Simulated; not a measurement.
Cu Kα1 powder pattern (kinematic, no thermal factors).
2θ (°) (relative intensity): 10.87 (100), 25.94 (35), 28.20 (45), 33.00 (2), 34.16 (99), 42.45 (27), 44.51 (9), 45.76 (30), 47.17 (16), 52.23 (9), 53.35 (5), 54.62 (7), 56.51 (3), 57.56 (2), 58.32 (21), 63.19 (4), 64.18 (8), 65.74 (17), 71.94 (3), 72.87 (4), 73.94 (6), 75.29 (7), 75.55 (8), 77.12 (18), 81.44 (2), 82.34 (8), 84.66 (5), 85.69 (3), 88.80 (6), 89.55 (4)

The pattern is computed from a structure relaxed with the program, DFT PBE, scalar-relativistic, plane waves, PAW, and for the lanthanide a 4f-in-core norm-conserving potential. No spin polarisation. Its elements are Br, Sm.

Task: Give the structure.

Result: SmBr2.
Space group P-6m2 (No. 187). a = 3.963 Å, b = 3.963 Å, c = 8.136 Å, α = 90.00°, β = 90.00°, γ = 120.00°
```csv
atom,site,symmetry,x,y,z
Sm,1d,-6m2,0.3333,0.6667,0.5000
Br,2g,3m.,0.0000,0.0000,0.2708
```

A pattern alone doesn't exclude other cells with like lines; this is the one computed.

The structure comes from a generated guess; another structure or a mixture of phases may lie lower. No dispersion correction is applied, so the spacing between layers, chains or molecules is poorly fixed.

The lanthanide is trivalent by construction, without f bands, f moments or other valences.

Wall-clock times with 3 atoms in the input, where recorded: PBE single point, 75 s; PBE cell relaxation, 3.4 min. They ran on one thread of Arm Neoverse V2. Launch command: `dft run input.yaml --threads 1 --pin off --max-ram 2560MiB --backend cpu --events-out ev --progress --plain --runs-dir out`. This isn't a like-for-like benchmark. The hosts were shared, so the times are rough. The program was a development build.
